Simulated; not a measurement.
## Polymorphs of RbLa2Cl2

All numbers below come from DFT PBE, scalar-relativistic, plane waves, PAW. All cells share a 420 eV cutoff and Γ-centred k meshes spaced at most about 0.3 Å⁻¹ (about 0.25 or finer for metals, 2π included). No spin polarisation.

Formation energies are uncorrected and refer to the elements' standard structures at the same level (Cl₂ as a molecule).

Temperature and zero-point effects are left out. The comparison covers the computed candidates alone. In I4/mmm at 36.6 Å³/atom, I4/mmm at 34.9 Å³/atom, P-3m1, P6/mmm, I4/mmm at 40.3 Å³/atom an odd number of electrons in the primitive cell allows no gap without spin; a larger cell or a magnetic state could open one. A magnetic state wasn't ruled out in cells without spin, among them I4/mmm at 36.6 Å³/atom, I4/mmm at 34.9 Å³/atom, P-3m1, P6/mmm, I4/mmm at 40.3 Å³/atom.

Invented guesses were relaxed alike, and ends that match in structure were merged. ΔE counts from the first row. Coordination counts Cl atoms around La and Rb (those within 1.25 times the shortest such distance or 1.15 times the sum of covalent radii; the shortest distance is added where it is long for a bond). The ends were matched against large subsets of the Crystallography Open Database and the Materials Project, so a missing match doesn't prove that a structure is unreported.

```
#           reached from  type and space group  atoms  Å³/atom            coordination  ΔE (meV/atom)  gap on mesh (eV)  in databases
1  Rb2NiO2 type (I4/mmm)      I4/mmm (No. 139)      5     36.6              Rb 2, La 5              0              0.00      no match
2  TlCu2S2 type (I4/mmm)      I4/mmm (No. 139)      5     34.9   Rb 8 from 3.8 Å, La 4             93              0.00      no match
3  EuMg2Sb2 type (P-3m1)       P-3m1 (No. 164)      5     43.3   Rb 6 from 4.5 Å, La 4            169              0.00      no match
4            random cell      P6/mmm (No. 191)      5     49.0  Rb 12 from 5.0 Å, La 2            334              0.00      no match
5            random cell      I4/mmm (No. 139)      5     40.3              Rb 4, La 4            508              0.00      no match
```

The lowest: Space group I4/mmm (No. 139), tetragonal, a = 4.122 Å, c = 21.538 Å. Around Rb lie 2 Cl at 3.55 Å and 4 Rb at 4.12 Å; La is surrounded by 5 Cl at 2.97–3.08 Å; Cl is surrounded by 5 La at 2.97–3.08 Å and 1 Rb at 3.55 Å. Its energy over the elements is −1.16 eV/atom. Whether it is stable depends on the other phases of the system, which aren't compared here. An observed structure of this formula, if there is one, may be missing.

```cif
data_structure
_symmetry_space_group_name_H-M 'I4/mmm'
_symmetry_Int_Tables_number 139
_cell_length_a 4.1217
_cell_length_b 4.1217
_cell_length_c 21.5380
_cell_angle_alpha 90.000
_cell_angle_beta 90.000
_cell_angle_gamma 90.000
_cell_volume 365.89
loop_
_atom_site_label
_atom_site_type_symbol
_atom_site_symmetry_multiplicity
_atom_site_Wyckoff_symbol
_atom_site_fract_x
_atom_site_fract_y
_atom_site_fract_z
_atom_site_occupancy
Rb1 Rb 2 a 0.00000 0.00000 0.00000 1
La1 La 4 e 0.00000 0.00000 0.30775 1
Cl1 Cl 4 e 0.00000 0.00000 0.16494 1
```

The second: Space group I4/mmm (No. 139), tetragonal, a = 4.673 Å, c = 15.960 Å. Around Rb lie 8 Cl at 3.80 Å and 8 La at 4.62 Å; La has 4 Cl at 3.15 Å, 4 La at 3.30 Å and 4 Rb at 4.62 Å; Cl has 4 La at 3.15 Å, 1 Cl at 3.75 Å and 4 Rb at 3.80 Å. Counting Cl atoms around La and Rb, the first has Rb 2, La 5 and the second has Rb 8 from 3.8 Å, La 4. Cells relaxed within their symmetry can be saddle points. Some candidate types were left out of the draw beforehand, so a known form may be missing.
